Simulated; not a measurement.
SnSe2 as a 1T monolayer was put through the program (plane waves). It starts from the PBE minimum.

The cell given to it:
```
CELL_PARAMETERS angstrom
3.86622 0.00000 0.00000
-1.93311 3.34825 0.00000
0.00000 0.00000 30.06503
ATOMIC_POSITIONS crystal
Sn 0.00000 0.00000 0.29935
Se 0.33333 0.66667 0.35244
Se 0.66667 0.33333 0.24626
```
Two periodic directions, a and b.

Abridged output:
```
Functional definition: SPW92
  exchange = slater_x
  correlation = pw_c
Crystal: 3 atoms, lattice volume = 389.194 Å³
Basis set: ecut = 420 eV, 7661 PW (Γ)
Bands: 28, of which v1, the nominal top of the filled ones, is band 23 counted from 1 (22 counted from 0)
Symmetry: 12 space group operations
Space group: P-3m1 (ITA 164)
k-points: 19 of 144
preconditioner: auto → Resta (q_TF=auto, 1.911 Å⁻¹)  ε∞=1.6  [insulator: Δε(μ)=0.657 eV  σ=0.020 eV  ℏωp=7.5 eV]
relax step 1: F+E_penalty+E_count = -16646.80152760 eV  max|allowed force component| = 4.551e-1 eV/Å  Δτ_max = 0.0000 Å  P = -2.613 N/m  Ω = 389.194 Å³
relax step 2: F+E_penalty+E_count = -16646.79025270 eV  max|allowed force component| = 8.668e-1 eV/Å  Δτ_max = 0.1112 Å  P = +0.963 N/m  Ω = 375.996 Å³  (rejected)
relax step 3: F+E_penalty+E_count = -16646.85616245 eV  max|allowed force component| = 7.497e-2 eV/Å  Δτ_max = 0.0249 Å  P = -1.066 N/m  Ω = 378.713 Å³
relax step 4: F+E_penalty+E_count = -16646.86589276 eV  max|allowed force component| = 9.954e-3 eV/Å  Δτ_max = 0.0086 Å  P = +0.164 N/m  Ω = 368.627 Å³
relax step 5: F+E_penalty+E_count = -16646.86602463 eV  max|allowed force component| = 2.723e-4 eV/Å  Δτ_max = 0.0013 Å  P = -0.008 N/m  Ω = 369.964 Å³
relax step 6: F+E_penalty+E_count = -16646.86499339 eV  max|allowed force component| = 4.222e-4 eV/Å  Δτ_max = 0.0000 Å  P = -0.007 N/m  Ω = 369.964 Å³  (SCF on a basis re-selected at this cell)
Free energy (F): -16646.864993 eV
Fermi energy:    -5.771287 eV
--- Per-component energies (eV) ---
  E_band       = -1513.368427
  E_kinetic    = 427.957462
  E_local      = -97566.965790
  E_nonlocal   = -1205.025175
  E_hartree    = 48530.264306
  E_xc         = -585.067323
  E_vxc        = -294.553328
  E_paw        = -7653.388945
  E_vpaw       = 64.690836
  E_ewald      = 41400.502095
  E_core_change = 4.859623
--- 2D stress c σ (N/m, compression-positive) ---
       -0.006752       0.000000       0.000000
        0.000000      -0.006752       0.000000
        0.000000       0.000000       0.000000
  P = ½ c Tr σ = -0.0068 N/m
--- Relaxed structure (5 steps of the walk, 4 accepted, 1 SCFs on fresh bases) ---
  F+E_penalty+E_count = -16646.86499339 eV   max|allowed force component| = 4.222e-4 eV/Å
  cell:  # Å, volume = 369.9639 Å³
    - [3.769499, 0.000000, 0.000000]
    - [-1.884749, 3.264481, 0.000000]
    - [0.000000, 0.000000, 30.065027]
  atoms:
    - { symbol: Sn, position: [0.000000, 0.000000, 0.299351] }
    - { symbol: Se, position: [0.333333, 0.666667, 0.351853] }
    - { symbol: Se, position: [0.666667, 0.333333, 0.246850] }
```

**Question.** Reconstruct the input.

**Answer.**
```yaml
crystal:
  # lattice and atoms as above
  periodic: [true, true, false]
kpoints:
  mp_grid: { grid: [12, 12, 1] }
hamiltonian:
  xc: lda
scf:
  occupations: { method: fermi_dirac, width: 0.02 }
relax:
  f_tol: 0.005
  cell: {}
```
A stress in N/m and a mesh with one point along c mark a sheet. The relax steps with a changing cell volume need the relax block with cell. Not every key shows in the log; this is the file that was used.

It took 98 s on 1 × NVIDIA H100 80GB HBM3 with 2 threads of AMD EPYC 7R13 Processor (Zen 3), with other jobs on the host, load about 1.5 per core; peak host memory 1.2 GiB.

The cell comes from a prototype generator: it can be a known phase or a hypothetical one. Spin polarisation is off.
